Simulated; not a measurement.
LaAs built on the zincblende prototype, relaxed with r2SCAN in a plane-wave code. It is cubic, F-43m (No. 216); conventional cell a = 6.800 Å, 39.31 Å³ an atom. La is surrounded by 4 As at 2.94 Å; As is surrounded by 4 La at 2.94 Å.

The axes x, y and z are those of this cell:
```
CELL_PARAMETERS angstrom
0.00000 3.40013 3.40013
3.40013 0.00000 3.40013
3.40013 3.40013 0.00000
ATOMIC_POSITIONS crystal
La 0.00000 0.00000 0.00000
As 0.25000 0.25000 0.25000
```

Unstrained: With PBE the gap is 1.444 eV and direct, at W. The r2SCAN gap is direct at W: 1.684 eV. HSE06 gives a direct gap of 2.006 eV at W. Meshes: PBE 6×6×6, r2SCAN 6×6×6, HSE06 4×4×4. Strains are changes of length per length, and xy shears are angles. After each strain the atoms were relaxed again with r2SCAN within the symmetry that the strain leaves, so tilts or polar shifts that break it weren't tested; points keep the names that they have in the unstrained zone. (Calculated; spin-unpolarised; the phase may be known or hypothetical.)

**Question.** Apply biaxial -1.18 % in x and y, z held. How far does the gap move, against the unstrained cell?

**Answer.** HSE06: the gap goes from 2.006 to 1.966 eV (-0.040 eV).

**Question.** Estimate what uniaxial +2.83 % along z, other directions held does to the gap.

**Answer.** HSE06: the gap goes from 2.006 to 1.994 eV (-0.012 eV).

**Question.** Apply xy shear, engineering strain (angle) -3.46 %. How far does the gap move, against the unstrained cell?

**Answer.** HSE06: the gap goes from 2.006 to 1.983 eV (-0.023 eV); it turns from direct (W) to indirect (X → W [(-1/2, -1/4, 1/4)]); least and direct gap lie within 0.04 eV, so its kind isn't settled.

Spin-orbit coupling is left out.

The meshes of the hybrids are coarse, so their gaps aren't converged to the digits shown.

Time and hardware: 9 timed runs behind this (inputs of 2 atoms) needed 3.4 to 49 s of wall time each (median 28 s), on 2 to 4 threads of Arm Neoverse V1 (where recorded). Among them: PBE band structure, 3.4 s on 2 threads; r2SCAN single point, 4.3 s on 2 threads; PBE relaxation, 11 s on 2 threads; r2SCAN relaxation, 11 s on 2 threads; HSE06 single point (4 runs), 28 to 49 s each on 2 to 4 threads. The times give a sense of scale, and aren't a controlled comparison. Some hosts were shared, so the times are rough. The program was a development build.
